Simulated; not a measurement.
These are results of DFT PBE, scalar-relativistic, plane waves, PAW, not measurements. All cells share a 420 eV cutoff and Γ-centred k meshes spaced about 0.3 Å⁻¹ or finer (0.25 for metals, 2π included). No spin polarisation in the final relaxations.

Each of these unrelaxed guesses is relaxed in cell and atoms within its symmetry. A guess keeps its type if space group and coordination stay and the shape of the cell changes little (axis ratios within about 15 %, angles within 6°); the volume may change.

1. K3Lu3Hg2

```cif
data_structure
_symmetry_space_group_name_H-M 'R-3m:H'
_symmetry_Int_Tables_number 166
_cell_length_a 6.7621
_cell_length_b 6.7621
_cell_length_c 17.6955
_cell_angle_alpha 90.000
_cell_angle_beta 90.000
_cell_angle_gamma 120.000
_cell_volume 700.74
loop_
_atom_site_label
_atom_site_type_symbol
_atom_site_symmetry_multiplicity
_atom_site_Wyckoff_symbol
_atom_site_fract_x
_atom_site_fract_y
_atom_site_fract_z
_atom_site_occupancy
K1 K 9 e 0.50000 0.00000 0.00000 1
Lu1 Lu 9 d 0.83333 0.66667 0.16667 1
Hg1 Hg 3 b 0.33333 0.66667 0.16667 1
Hg2 Hg 3 a 0.00000 0.00000 0.00000 1
```

2. K2In2Ag3

```cif
data_structure
_symmetry_space_group_name_H-M 'Cmmm'
_symmetry_Int_Tables_number 65
_cell_length_a 4.1474
_cell_length_b 16.5715
_cell_length_c 4.5147
_cell_angle_alpha 90.000
_cell_angle_beta 90.000
_cell_angle_gamma 90.000
_cell_volume 310.29
loop_
_atom_site_label
_atom_site_type_symbol
_atom_site_symmetry_multiplicity
_atom_site_Wyckoff_symbol
_atom_site_fract_x
_atom_site_fract_y
_atom_site_fract_z
_atom_site_occupancy
K1 K 4 i 0.00000 0.86555 0.00000 1
In1 In 4 j 0.50000 0.89511 0.50000 1
Ag1 Ag 4 j 0.50000 0.78296 0.50000 1
Ag2 Ag 2 c 0.50000 0.00000 0.50000 1
```

Question: Which keep their type?

Answer: Guess 1 keeps its type.

| guess | kept | start group | end group | V start (Å³/atom) | V end | b/a and c/a, end over start | nearest neighbours start | nearest neighbours end |
| --- | --- | --- | --- | --- | --- | --- | --- | --- |
| 1 | yes | R-3m | R-3m | 29.2 | 32.4 | 1.00, 1.07 | Hg 12, K 12, Lu 12 | Hg 12, K 12, Lu 12 |
| 2 | no | Cmmm | Cmmm | 22.2 | 33.5 | 0.99, 0.88 | Ag 1/2, In 2, K 10 | Ag 2/5, In 4, K 11 |

Neighbours count within 15 % of an atom's shortest distance; end groups are read at 0.02 Å (0.05 Å in metals).

Spin–orbit coupling, which can matter for Hg, is left out. Cells relaxed within their symmetry can be saddle points.

In counts of neighbours, a slash parts the counts of unlike sites.

Cost: 4 of the runs behind this (PBE cell relaxation; inputs of 7 to 8 atoms) needed 54 s to 12 min of wall time each, on one thread of Arm Neoverse V1. Launch command: `dft run input.yaml --threads 1 --pin off --max-ram 2560MiB --backend cpu --events-out ev --progress --plain --runs-dir out`. The hosts were shared, and the program was a development build.
